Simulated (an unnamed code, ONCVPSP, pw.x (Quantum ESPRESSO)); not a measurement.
Ge: does the ONCV potential hold in the solid?

ONCVPSP 4.0.1.1 (patched build) input, shortened (lines: element, Z, core and valence counts, functional; n l f; lmax; l rc ep ncon nbas qcut; lloc lpopt rc5 dvloc0; l nproj debl; icmod fcfact rcfact), PBE, scalar-relativistic:

```
  Ge 32.00    6    2        4      upf
    1    0    2.00
    2    0    2.00
    2    1    6.00
    3    0    2.00
    3    1    6.00
    3    2   10.00
    4    0    2.00
    4    1    2.00
    2
    0    1.75    0.00    5    9    4.00
    1    1.85    0.00    4    8    7.60
    2    1.75    0.36    4    7    6.00
    4    5    1.15    0.00
    0    2    3.60
    1    2    3.60
    2    2    3.10
    1    0.20    0.00
```

Crystal test: fcc Ge in pw.x 7.5, no spin, 13³ k-points, Fermi–Dirac smearing 0.01 Ry, cutoffs 85/340 Ry. The reference is all-electron LAPW (unnamed code) with the same functional, mesh and smearing; V0 and B0 come from Birch–Murnaghan fits to the pressures at five volumes. Errors are pseudo minus all-electron; Δ is the rms difference of the E(V) curves that follow from these fits, minima aligned, over ±6 % about the mean V0. Mesh and smearing are coarse, so the numbers serve the comparison and aren't converged zero-temperature values; the lattice is a test structure that the element need not adopt.

All-electron: a0 = 4.278 Å (V0 = 19.58 Å³/atom), B0 = 60.8 GPa.

Problem. How far does the potential miss the all-electron equation of state?

Solution. mean pressure error (GPa): -2.86; a0 (Å): 4.207; a0 error (%): -1.66; B0 error (%): +3.1; Δ (meV/atom): 13.0. This is a poor potential for the solid. The generator flags a localised state at positive energy (d at 8 eV).

```csv
V (Å³/atom),P all-electron (GPa),P pseudo (GPa)
18.596,3.50,0.07
19.086,1.64,-1.48
19.575,0.01,-2.82
20.064,-1.41,-3.99
20.554,-2.66,-5.01
```

Problem. At the middle volume, how do free energy and pressure move when the wave cutoff is lowered (ecutrho kept at four times it)?

Solution.

| cutoff (Ry) | shift of F (meV/atom) | shift of P (GPa) |
| --- | --- | --- |
| 38 | +28.1 | +0.58 |
| 51 | +16.7 | +0.20 |
| 68 | +6.8 | +0.27 |

The run at the middle volume (84 k-points, 6 iterations) took about 41 s on one core of a shared host (Neoverse-N1, 64 threads, 124 GiB, load 52).
